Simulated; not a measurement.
**Relaxing AsRu3**

Method: DFT PBE, scalar-relativistic, plane waves, PAW.

The start puts AsRu3 on the Li3N structure type (P6/mmm, No. 191), with As in place of N, Ru in place of Li, at a guessed volume.

Input of the last, converged step (default PAW datasets):

```yaml
crystal:
  lattice:
    - [4.3572975184, 0.0, 0.0]
    - [-2.1786487592, 3.7735303428, 0.0]
    - [0.0, 0.0, 4.5875311717]
  atoms:
    - { symbol: As, position: [0.0, 0.0, 0.0] }
    - { symbol: Ru, position: [0.0, 0.0, 0.5] }
    - { symbol: Ru, position: [0.3333333333, 0.6666666667, 0.0] }
    - { symbol: Ru, position: [0.6666666667, 0.3333333333, 0.0] }
basis:
  ecutwfc: 420
kpoints:
  mp_grid: { grid: [12, 12, 10] }
hamiltonian:
  xc: pbe
scf:
  occupations: { method: gaussian, width: 0.1 }
output:
  forces: true
  stress: true
  eigenvalues: true
relax:
  adjacent_minimum: "off"
  f_tol: 0.01
  max_steps: 80
  cell: { stress_tol: 0.05 }
```

It can be run as:

```bash
dft run input.yaml --threads 1 --pin off --backend cpu --events-out ev --progress --plain --runs-dir out  # memory cap (--max-ram) not shown
```

The program printed at the end:

```
SCF converged after 9 iterations
Free energy (F): -22487.515789 eV
Harris-Foulkes:  -22487.515789 eV  (|F-HF|=3.64e-12)
Internal energy: -22487.476899 eV  (E = F + TS)
E sigma→0 (E₀):  -22487.496344 eV
Entropy (-TS):   -0.038890 eV (-9.723 meV/atom)
Fermi energy:    14.730638 eV
--- Per-component energies (eV) ---
  E_band       = -735.344712
  E_kinetic    = 1650.152039
  E_local      = -7656.353982  (includes V_loc(G=0)·N_el)
  E_nonlocal   = 371.384268
  E_hartree    = 3066.485329
  E_xc         = -646.460335
  E_vxc        = -790.946850  (∫ρ·V_xc dr)
  E_paw        = -12224.004635  (= ΣΔE_a)
  E_vpaw       = -442.550354  (= ΣTr[D̂ρ^β])
  E_aug_tail   = -0.000494  (compensation charges beyond the density's cutoff)
  E_ewald      = -7048.679089
  E_smearing   = -0.038890  (= −TS)
  E_closure    =  0.000000  (closes the sum)
  Σ components = -22487.515789   (vs F -22487.515789, Δ=0.00e0)
--- Forces (eV/Å), atoms counted from 1 ---
  atom   1  As     0.00000000     0.00000000     0.00000000
  atom   2  Ru     0.00000000     0.00000000     0.00000000
  atom   3  Ru     0.00000000     0.00000000     0.00000000
  atom   4  Ru     0.00000000     0.00000000     0.00000000
  max |Σ_I F_I| component: 4.63e-18 eV/Å
--- Stress (GPa, compression-positive) ---
       -0.026340       0.000000       0.000000
        0.000000      -0.026340       0.000000
        0.000000       0.000000      -0.009518
  P = ⅓ Tr σ = -0.0207 GPa (-0.207 kbar)
--- Relaxed structure (2 steps of the walk, 2 accepted, 1 SCFs on fresh bases) ---
  F+E_penalty+E_count = -22487.51578895 eV   max|allowed force component| = 1.272e-17 eV/Å   (the final SCF, on the basis selected at the relaxed cell)
  cell:  # Å, volume = 75.4635 Å³
    - [4.358378, 0.000000, 0.000000]
    - [-2.179189, 3.774466, 0.000000]
    - [0.000000, 0.000000, 4.587296]
  atoms:
    - { symbol: As, position: [0.000000, 0.000000, 0.000000] }
    - { symbol: Ru, position: [0.000000, 0.000000, 0.5] }
    - { symbol: Ru, position: [0.333333, 0.666667, 0.000000] }
    - { symbol: Ru, position: [0.666667, 0.333333, 0.000000] }
```

Total energies depend on the potentials used, so only differences within one code and one set of settings carry meaning.

The result has space group P6/mmm (No. 191). Around As lie 2 Ru at 2.29 Å and 6 Ru at 2.52 Å; Ru on Wyckoff site b (1 atom of the primitive cell) is coordinated by 2 As at 2.29 Å; Ru on Wyckoff site c (2 atoms of the primitive cell) has 3 As at 2.52 Å and 3 Ru at 2.52 Å.

Against the elements it lies at 1.18 eV/atom. The zero of energy is the elements' standard structures at the same level; no fitted shifts are applied.

For metals, differences of a few meV/atom aren't resolved.

A structure relaxed within its symmetry needn't be a true minimum.

Cost: 4 of the runs behind this (inputs of 2 to 4 atoms) needed 2.2 to 44 s of wall time each, on one thread (processor not recorded). For example: PBE single point, 2.2 s; PBE cell relaxation (2 runs), 18 to 44 s each. This isn't a like-for-like benchmark. The program was a development build.
